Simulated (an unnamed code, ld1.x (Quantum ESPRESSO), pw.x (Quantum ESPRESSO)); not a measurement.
Sm: does the PAW potential hold in the solid?

ld1.x (Quantum ESPRESSO) 7.5 input, shortened:

```
&input
   title='Sm', zed=62., rel=1, dft='PBE', iswitch=3,
   config='[Xe] 4f6 5d0 6s2 6p0'
 /
 &inputp
   pseudotype=3, lpaw=.true., tm=.true., lloc=-1, rcloc=2.70,
   nlcc=.true., new_core_ps=.true., rcore=0.80,
   which_augfun='PSQ', rmatch_augfun_nc=.true.
 /
8
5S  1  0   2.00   0.00  2.20  2.40  0.0
6S  2  0   2.00   0.00  2.20  2.40  0.0
5P  2  1   6.00   0.00  2.20  2.65  0.0
6P  3  1   0.00   0.00  2.20  2.65  0.0
5D  3  2   0.00   0.00  3.60  4.10  0.0
5D  3  2   0.00   1.30  3.60  4.10  0.0
4F  4  3   6.00   0.00  1.35  1.60  0.0
4F  4  3   0.00   0.75  1.35  1.60  0.0
 &test
   configts(1)='4f6 5s2 5p6 5d0 6s2 6p0'
 /
```

Atomic tests: configuration tests: test run stopped at test 3 of 7 (negative rho); lowest eigenvalue of the overlap operator: -0.08 (s channel); it is negative, so in a basis up to 400 Ry S is not positive definite; density cutoff estimated by the generator: 316 Ry.

Crystal test: fcc Sm in pw.x 7.5, no spin, 12³ k-points, Fermi–Dirac smearing 0.01 Ry, cutoffs 110/880 Ry. The lattice is a test structure that the element need not adopt, and mesh and smearing are coarse. Spin polarisation and strong correlation are left out, which matters for this element.

pw.x input:

```
&control
  calculation='scf', prefix='x', pseudo_dir='./', outdir='./tmp', tstress=.true., disk_io='low'
/
&system
  ibrav=0, nat=1, ntyp=1, ecutwfc=110, ecutrho=880, nbnd=16,
  occupations='smearing', smearing='fd', degauss=0.01
/
&electrons
  conv_thr=1e-09, mixing_beta=0.4, electron_maxstep=70
/
ATOMIC_SPECIES
Sm 1.0 Sm.UPF
CELL_PARAMETERS angstrom
  0.00000000 2.39480938 2.39480938
  2.39480938 0.00000000 2.39480938
  2.39480938 2.39480938 0.00000000
ATOMIC_POSITIONS crystal
Sm 0.0000 0.0000 0.0000
K_POINTS automatic
12 12 12 0 0 0
```

```bash
pw.x < Sm.scf.in > Sm.scf.out
```

Task: How does the run end?

Result: Failed (cdiaghg: S matrix not positive definite). The atomic test gives a lowest overlap eigenvalue of -0.08 in the s channel. The largest radius (4.10 bohr) exceeds half the bond length (3.20 bohr), so the spheres overlap, which is one possible source of error among others. The ghost test of this file was not conclusive. Its overlap operator is not positive definite. Atomic configuration tests: test run stopped at test 3 of 7 (negative rho). The log shows:

```
Message from routine setup:
     using ibrav=0 with symmetry is DISCOURAGED, use correct ibrav instead
     lattice parameter (alat)  =       6.4001  a.u.
     unit-cell volume          =     185.3700 (a.u.)^3
     number of electrons       =        16.00
     number of Kohn-Sham states=           16
     kinetic-energy cutoff     =     110.0000  Ry
     charge density cutoff     =     880.0000  Ry
     scf convergence threshold =      1.0E-09
     Exchange-correlation= SLA  PW   PBX  PBC
     number of k points=    72  Fermi-Dirac smearing, width (Ry)=  0.0100
     iteration #  1     ecut=   110.00 Ry     beta= 0.40
     total energy              =    -599.48715385 Ry
     estimated scf accuracy    <       9.12105039 Ry
     iteration #  2     ecut=   110.00 Ry     beta= 0.40
     Error in routine cdiaghg (61):
     S matrix not positive definite
```
